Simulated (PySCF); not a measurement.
CNH5, in a box:

```
CELL_PARAMETERS angstrom
12.00000 0.00000 0.00000
0.00000 11.00000 0.00000
0.00000 0.00000 12.00000
ATOMIC_POSITIONS crystal
C 0.44706 0.48455 0.48661
N 0.55755 0.53350 0.52201
H 0.40009 0.42590 0.54974
H 0.46408 0.43707 0.40584
H 0.39572 0.55997 0.47454
H 0.60574 0.46261 0.53931
H 0.54562 0.58359 0.59544
```

The cell isn't the ideal one: atoms moved at random, drawn with an rms of 0.05 Å.

Base run:

```yaml
Program: PySCF 2.14.0
Functional: LC-wPBE
Potentials_or_basis: cc-pvdz (all-electron)
k_mesh: 1 × 1 × 1
Occupations: fixed
Spin: no spin polarisation
```

Its results: gap between the frontier levels 13.84 eV.

Q: After a change of settings the same cell gave: gap between the frontier levels 8.59 eV. Which change was it?
A. functional from LC-wPBE to revPBE
B. functional from LC-wPBE to TPSSh; dispersion from none to D4
C. functional from LC-wPBE to TASK

A: C.

LC-wPBE gives the wider gap, since exact exchange removes part of the self-interaction.

Caveats: this is a molecule in a periodic box at the Γ point, so its band gap is the HOMO-LUMO gap; the basis of atomic orbitals isn't converged, which shifts pressures, moduli and gaps.

Runs at the PBE level aren't shown here.

Time and hardware: 4 timed runs behind this (inputs of 7 atoms) needed 7.3 to 57 s of wall time each, on 2 threads of Intel Xeon at 2.7 GHz. The hosts were shared with other jobs, which can slow a run.
